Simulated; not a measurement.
# Two states of Fe$_{2}$Ni$_{4}$SeS$_{7}$

```
CELL_PARAMETERS angstrom
0.00516 4.69713 4.84250
4.86539 -0.05484 4.90250
4.65505 4.54679 0.15549
ATOMIC_POSITIONS crystal
Fe 0.16203 0.11297 0.14842
Fe 0.90635 0.87329 0.85901
Ni 0.53185 0.53445 0.45662
Ni 0.99823 0.57600 0.45579
Ni 0.51466 0.47553 0.03794
Ni 0.49694 0.01219 0.49816
S 0.30992 0.25491 0.23570
S 0.30216 0.71226 0.76462
S 0.26083 0.25892 0.71779
S 0.74027 0.25893 0.75762
S 0.72284 0.24048 0.27957
Se 0.72942 0.79098 0.70088
S 0.22798 0.76712 0.29060
S 0.75121 0.74468 0.25724
```

Method: PBE, with U_eff = 5.29 eV on Fe d, U_eff = 5.32 eV on Ni d (all-electron-ortho-atomic projectors); PAW, plane waves to 420 eV, 4×3×4 (shifted by 0, 0.5, 0 steps) mesh, methfessel-paxton occupations (width 0.077 eV), atoms fixed. The cell carries a charge of -1 e on a uniform background.

State A: Fe1 up, Fe2 up, Ni3 down, Ni4 down, Ni5 down, Ni6 down (collinear spin). State B: Fe1 up, Fe2 up, Ni3 down, Ni4 up, Ni5 down, Ni6 down (collinear spin).

Question: Compare the two self-consistent states.

Answer: State A is lower by 15.5 meV an atom at zero smearing.

```csv
state,free energy (meV/atom),largest moment in a small sphere (μB),net moment (μB/cell),gap on mesh (eV),pressure (GPa),largest force (eV/Å)
A,0.0,2.92,2.00,metal,n/a,5.07
B,15.5,2.90,3.83,metal,n/a,4.95
```

Origin: a cell with a point defect, so it need not be a known compound. Caveats: another magnetic order, which this cell may not hold, can open a gap; the k mesh is coarse if the cell is a metal; atoms or cell far from equilibrium; charged cell with a uniform background.

Time and hardware: of two timed runs behind this (inputs of 14 atoms), the shorter needed 5.3 min of wall time and the longer 6.3 min, on 2 threads (processor not recorded). Launch command: `dft run input.yaml --threads 2 --pin off --max-ram 5120MiB --backend cpu --events-out ev --progress --plain --runs-dir out`. The program was a development build.
